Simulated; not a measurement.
Here is an unrelaxed guess for FeCo₃.

Space group P-6m2 (No. 187). a = 2.457 Å, b = 2.457 Å, c = 8.171 Å, α = 90.00°, β = 90.00°, γ = 120.00°
```json
{"atom": "Fe", "site": "1f", "symmetry": "-6m2", "x": "0.6667", "y": "0.3333", "z": "0.5000"}
{"atom": "Co", "site": "1e", "symmetry": "-6m2", "x": "0.6667", "y": "0.3333", "z": "0.0000"}
{"atom": "Co", "site": "2h", "symmetry": "3m.", "x": "0.3333", "y": "0.6667", "z": "0.7500"}
```

Method: DFT PBE, scalar-relativistic, plane waves, PAW. Cutoff 420 eV; k points 12×12×2 on the computed 4-atom cell (Γ-centred); Gaussian smearing, width 0.10 eV; collinear spin from starting moments 4.0 3.0 3.0 3.0 μB.

Formation energies are uncorrected and refer to the elements' standard structures at the same level.

Q: How far from equilibrium is it?

A: The pressure is 7.0 GPa (the mean over three directions, positive in compression), the largest force is 0.42 eV/Å, and the energy is +0.07 eV/atom against the elements. The shortest distance is 2.46 Å.

Q: Is it a good guess?

A: A good one: relaxing gains under 0.1 eV/atom (the start's value is from the coarse mesh, so the gain is rough) in 9 ionic steps and ends at +0.05 eV/atom on the finer mesh. The symmetry stays P-6m2 (No. 187). The volume per atom grows by 3.8 %, from 10.7 to 11.1 Å³. The shortest distance goes from 2.46 Å (Co–Co and Fe–Fe) to 2.47 Å (Co–Co). Conventional cell: a = 2.496 Å, c = 8.217 Å. Around Fe lie 6 Fe at 2.50 Å and 6 Co at 2.55 Å; Co on a site of symmetry -6m2 is surrounded by 12 Co at 2.47–2.50 Å; Co on a site of symmetry 3m is surrounded by 9 Co at 2.47–2.50 Å and 3 Fe at 2.55 Å.

The last run used collinear spin, a 24×24×6 mesh (in the run's order of axes) for its 4-atom cell and Gaussian smearing of 0.10 eV. The magnetic state reached may not be the lowest. The relaxation can't lower the symmetry of the start, and the grade says only how near the guess is to its own end. Symmetry constrained the relaxation, so the result can be a saddle point.

Wall time of the runs with 4 atoms in the input, where recorded: PBE single point, 5.2 s; PBE cell relaxation (2 runs), 17 s to 1.8 min each. They ran on 4 threads of Intel Xeon 6975P-C (Granite Rapids). Launch command: `dft run input.yaml --threads 4 --pin off --max-ram 8192MiB --backend cpu --events-out ev --progress --plain --runs-dir out`. The times give a sense of scale, and aren't a controlled comparison. The hosts were shared, so the times are rough. The program was a development build.
